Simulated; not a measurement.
Level of theory: DFT PBE, scalar-relativistic, plane waves, PAW. Settings: cutoff 420 eV, Γ-centred meshes spaced at most about 0.3 Å⁻¹, and about 0.25 Å⁻¹ or finer for metals (2π included), Gaussian smearing. No spin polarisation.

All energies are static (0 K, no zero-point motion).

Two relaxed structures of ZnGe2N3:

A.

```
CELL_PARAMETERS angstrom
3.47350 0.00000 0.00000
0.00000 3.47350 0.00000
0.00000 0.00000 6.78381
ATOMIC_POSITIONS crystal
Zn 0.50000 0.50000 0.49610
Ge 0.50000 0.50000 0.13246
Ge 0.00000 0.00000 0.84015
N 0.50000 0.00000 0.98058
N 0.00000 0.50000 0.98058
N 0.00000 0.00000 0.57014
```

B.

```
CELL_PARAMETERS angstrom
3.05959 0.00000 0.00000
-1.52979 2.64968 0.00000
0.00000 0.00000 7.64205
ATOMIC_POSITIONS crystal
Zn 0.00000 0.00000 0.00000
Ge 0.33333 0.66667 0.32803
Ge 0.66667 0.33333 0.67197
N 0.33333 0.66667 0.81299
N 0.66667 0.33333 0.18701
N 0.00000 0.00000 0.50000
```

Question: Which is lower in energy, and by how much?

Answer: B is lower, by 198 meV/atom. A has space group P4mm (No. 99), 13.6 Å³/atom and no gap on its mesh; B has Zn and Ge ordered on rock salt sites, space group P-3m1 (No. 164), 10.3 Å³/atom and no gap. The shortest distance is 1.83 Å (Ge–N) in A and 2.07 Å (Ge–N) in B. The denser one is the lower, and pressure would at first widen the difference. Even the lower one lies +0.39 eV/atom against the reference forms of the elements (uncorrected), so neither is stable at this level. In A, around Zn lie 1 Ge at 2.47 Å and 4 N at 2.51 Å; Ge on its first site is surrounded by 4 N at 2.02 Å and 1 Zn at 2.47 Å; around N on a site of symmetry 2mm lie 4 Ge at 1.98–2.02 Å and 4 N at 2.46 Å; 2 more sites not described. In B, around Zn lie 6 N at 2.27 Å; around Ge lie 3 N at 2.07 Å and 3 N at 2.20 Å; N on a site of symmetry 3m is surrounded by 3 Ge at 2.07 Å and 3 Zn at 2.27 Å; 1 more site not described. Both come from invented guesses.

In P4mm, P-3m1 an odd number of electrons in the primitive cell allows no gap without spin; a larger cell or a magnetic state could open one. Cells relaxed within their symmetry can be saddle points.
